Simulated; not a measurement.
These are results of DFT PBE, scalar-relativistic, plane waves, PAW, not measurements. Each cell gets a short relaxation within its symmetry: 420 eV, a coarse mesh through Γ, smearing of 0.2 eV, at most 16 steps to 0.08 eV/Å and 0.8 GPa. No spin polarisation. Energies are free energies per atom, good to about 0.1 eV/atom between metallic cells, end volumes are rough, and groups of ends are read at 0.1 Å.

Two trial cells of Rb3Zn2, not yet relaxed:

A.

```yaml
crystal:
  lattice:
    - [5.72503, 0.00000, 0.00000]
    - [-2.86251, 4.95802, 0.00000]
    - [0.00000, 0.00000, 5.83025]
  atoms:
    - { symbol: Rb, position: [0.50000, 0.00000, 0.00000] }
    - { symbol: Rb, position: [0.00000, 0.50000, 0.00000] }
    - { symbol: Rb, position: [0.50000, 0.50000, 0.00000] }
    - { symbol: Zn, position: [0.00000, 0.00000, 0.84859] }
    - { symbol: Zn, position: [0.00000, 0.00000, 0.15141] }
```

B.

```yaml
crystal:
  lattice:
    - [5.84822, 0.00000, 0.00000]
    - [-2.92411, 5.06471, 0.00000]
    - [0.00000, 0.00000, 5.96393]
  atoms:
    - { symbol: Rb, position: [0.15907, 0.84093, 0.55440] }
    - { symbol: Rb, position: [0.15907, 0.31814, 0.55440] }
    - { symbol: Rb, position: [0.68186, 0.84093, 0.55440] }
    - { symbol: Zn, position: [0.66667, 0.33333, 0.26766] }
    - { symbol: Zn, position: [0.66667, 0.33333, 0.90527] }
```

Problem. Which is lower as given, and which after relaxing?

Solution. As given, B is lower by 1.03 eV/atom. Relaxed, both fall into the same structure. A goes from P6/mmm at 33.1 Å³/atom to P6/mmm at 50.4 Å³/atom and gains 1.93 eV/atom. B goes from P3m1 at 35.3 Å³/atom to P6/mmm at 50.5 Å³/atom and gains 0.91 eV/atom. The closest pair in A goes from Zn–Zn at 1.77 Å to Zn–Zn at 2.34 Å. The closest pair in B goes from Zn–Zn at 2.16 Å to Zn–Zn at 2.35 Å. At the end, in A: Rb is surrounded by 4 Rb at 3.94 Å, 4 Zn at 4.11 Å and 2 Rb at 4.69 Å; around Zn lie 2 Zn at 2.34–2.35 Å and 6 Rb at 4.11 Å.

Of two of the runs behind this (PBE cell relaxation; inputs of 5 atoms), the shorter took 48 s of wall time and the longer 91 s, on one thread of Arm Neoverse V1. Launch command: `dft run input.yaml --threads 1 --pin off --max-ram 2560MiB --backend cpu --events-out ev --progress --plain --runs-dir out`. The hosts were shared, and the program was a development build.
